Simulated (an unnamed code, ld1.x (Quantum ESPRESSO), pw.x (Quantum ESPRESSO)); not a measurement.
Equation-of-state test of one TM potential (niobium (Nb))

niobium, norm-conserving Troullier–Martins (Kleinman–Bylander form), made with ld1.x (Quantum ESPRESSO) 7.5 (LDA (PW92), scalar-relativistic). Core [Kr], reference 4d4 5s1 5p0. Waves: 5p (bound, empty): rc 3.30 bohr; 4d (bound): rc 2.25 bohr; 5s (bound): rc 2.45 bohr. Local part: the s channel. Core correction: a·sin(br)/r model core inside 1.95 bohr.

Atomic tests: cutoffs needed: 30 Ry and 40 Ry (the cutoffs (Ry, on a coarse ladder) from which the occupation-weighted sum of valence levels, in a spherical-Bessel basis at the reference potential, stays within 10 and 1 mRy of its value at 400 Ry); ghost test: no extra level below or beside the all-electron valence levels (p, d, s, f tested) (spherical-Bessel basis up to 400 Ry, 20 bohr box); largest excitation error: -1438 meV (all-electron minus pseudo) for 4d1 5s0 5p0, out of 7 test configurations.

Crystal test: fcc Nb in pw.x 7.5, no spin, 14³ k-points, Fermi–Dirac smearing 0.01 Ry, cutoffs 50/200 Ry. The reference is all-electron LAPW (unnamed code) with the same functional, mesh and smearing; V0 and B0 come from Birch–Murnaghan fits to the pressures at five volumes. Errors are pseudo minus all-electron; Δ is the rms difference of the E(V) curves that follow from these fits, minima aligned, over ±6 % about the mean V0. Mesh and smearing are coarse, so the numbers serve the comparison and aren't converged zero-temperature values; the lattice is a test structure that the element need not adopt.

```
V (Å³/atom)  P all-electron (GPa)  P pseudo (GPa)
     16.812                 10.89           19.52
     17.255                  5.41           13.22
     17.697                  0.54            7.61
     18.139                 -3.80            2.62
     18.582                 -7.66           -1.83
```

All-electron: a0 = 4.141 Å (V0 = 17.75 Å³/atom), B0 = 181.7 GPa.

Pseudopotential: mean pressure error (GPa): +7.15; a0 (Å): 4.190; a0 error (%): +1.20; B0 error (%): +0.8; Δ (meV/atom): 25.9. The largest radius (3.30 bohr) exceeds half the bond length (2.76 bohr), so the spheres overlap, which is one possible source of error among others. This is a poor potential for the solid.

Question: At the middle volume, how do free energy and pressure move when the wave cutoff is lowered (ecutrho kept at four times it)?

Answer:

```
cutoff (Ry)  shift of F (meV/atom)  shift of P (GPa)
         22                +1199.9            -41.48
         30                  +77.1             -5.28
         40                   +1.5             -0.05
```

The run at the middle volume (104 k-points, 8 iterations) took about 10 s on one core of a shared host (Neoverse-N1, 64 threads, 498 GiB, load 60).
